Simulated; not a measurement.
Structures of Se2O: which is lowest?

Plane-wave DFT with scalar-relativistic PAW potentials, cutoff 420 eV, Γ-centred meshes chosen by cell and gap, Gaussian smearing with energies taken to zero width. Every cell was relaxed (cell and atoms) in a run of its own, within the symmetry of its start. Functional: PBE.

Relaxed structures (starts from databases or built by putting these elements on another compound's sites):
A. Fd-3m, 6 atoms in the computed cell, a = 9.432 Å; sites (symmetry × multiplicity) Se .-3m × 16, O -43m × 8; start: built
B. Pnnm, 6 atoms in the computed cell, a = 5.215 Å, b = 9.437 Å, c = 2.991 Å; sites (symmetry × multiplicity) Se ..m × 4, O ..2/m × 2; start: built
C. R-3m, 3 atoms in the computed cell, a = 3.439 Å, c = 14.454 Å; sites (symmetry × multiplicity) Se 3m × 6, O -3m × 3; start: built
D. I4/mmm, 3 atoms in the computed cell, a = 4.367 Å, c = 5.309 Å; sites (symmetry × multiplicity) Se -4m2 × 4, O 4/mmm × 2; start: built

**Question.** Rank them by energy. Could pressure change the order?

**Answer.**
```tsv
structure	group	E − E(lowest) (meV/atom)	V (Å³/atom)	gap on mesh (eV)
B	Pnnm	0.0	24.53	0.00
C	R-3m	82	16.45	0.00
A	Fd-3m	150	34.97	0.00
D	I4/mmm	499	16.88	0.00
```

B is lowest, 82 meV/atom under C. C is denser by 8.08 Å³/atom, so pressure favours it: ΔE/ΔV, with ΔE in eV and 1 eV/Å³ = 160.2 GPa, gives about 1.6 GPa for equal enthalpy if both cells were rigid, a rough figure since the two compress differently. Without a dispersion term the weakly bound lowest cell is too large, so ΔV and this pressure are artefacts in part: a slight pressure closes the gap between layers first. Other structures may lie lower than all of these, and vibrations aren't counted.

Spin polarisation was left out, and a magnetic state may lie lower.

Run times: 4 timed runs behind this (PBE cell relaxation; inputs of 3 to 6 atoms) needed 30 to 96 s of wall time each, on one thread of Intel Xeon 6975P-C (Granite Rapids). Launch command: `dft run input.yaml --threads 1 --pin off --max-ram 2560MiB --backend cpu --events-out ev --progress --plain --runs-dir out`. The hosts were shared, and the program was a development build.
